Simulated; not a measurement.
A crystal relaxed with r2SCAN in a PAW code has space group P-43m (No. 215) and a = 4.716 Å.

| atom | site | x | y | z |
| --- | --- | --- | --- | --- |
| Xx | 3d | 0.5000 | 0.0000 | 0.0000 |
| B | 4e | 0.2344 | 0.7656 | 0.7656 |
| Sb | 1b | 0.5000 | 0.5000 | 0.5000 |

With r2SCAN the valence top lies at Γ and the conduction bottom at Γ–X (0.35 of the way from Γ), 1.07 eV higher; the smallest vertical gap, at Γ, is 1.13 eV. HSE06 gives an indirect gap of 1.57 eV, from Γ to Γ–X (0.35 of the way from Γ); the least direct gap is 1.63 eV at Γ. Meshes: r2SCAN 6×6×6, HSE06 4×4×4. r2SCAN's ε∞ is 9.5 in all directions.

Question: Which element is Xx?
A. N
B. As
C. Bi
D. P

Answer: D. Xx is P: B₄SbP₃, ordered on the zincblende lattice (P-43m) with 8 atoms a cell. P is surrounded by 4 B at 2.00 Å; B is surrounded by 3 P at 2.00 Å and 1 Sb at 2.17 Å; Sb is surrounded by 4 B at 2.17 Å.

These are computed values for a spin-unpolarised cell that may be hypothetical; none is a measurement.

Spin-orbit coupling is left out, which matters wherever the heavy atoms make up the band edges.

Where an edge lies off the special points, it is a point of the mesh or the k point where a search put PBE's edge or least direct gap, reused for the other functionals, whose own edges may lie a little apart.

The meshes of the hybrids are coarse, so their gaps aren't converged to the digits shown.

Time and hardware: 7 timed runs behind this (inputs of 8 atoms) took 2.6 to 33 s of wall time each (median 7.6 s), on 4 threads of Intel Xeon Platinum 8488C (Sapphire Rapids). For example: PBE band structure, 2.6 s; r2SCAN single point, 2.8 s; PBE relaxation, 6.4 s; r2SCAN relaxation, 7.6 s; HSE06 single point, 33 s. Each time covers all that its run computed. The hosts were shared with other jobs. The program was a development build.
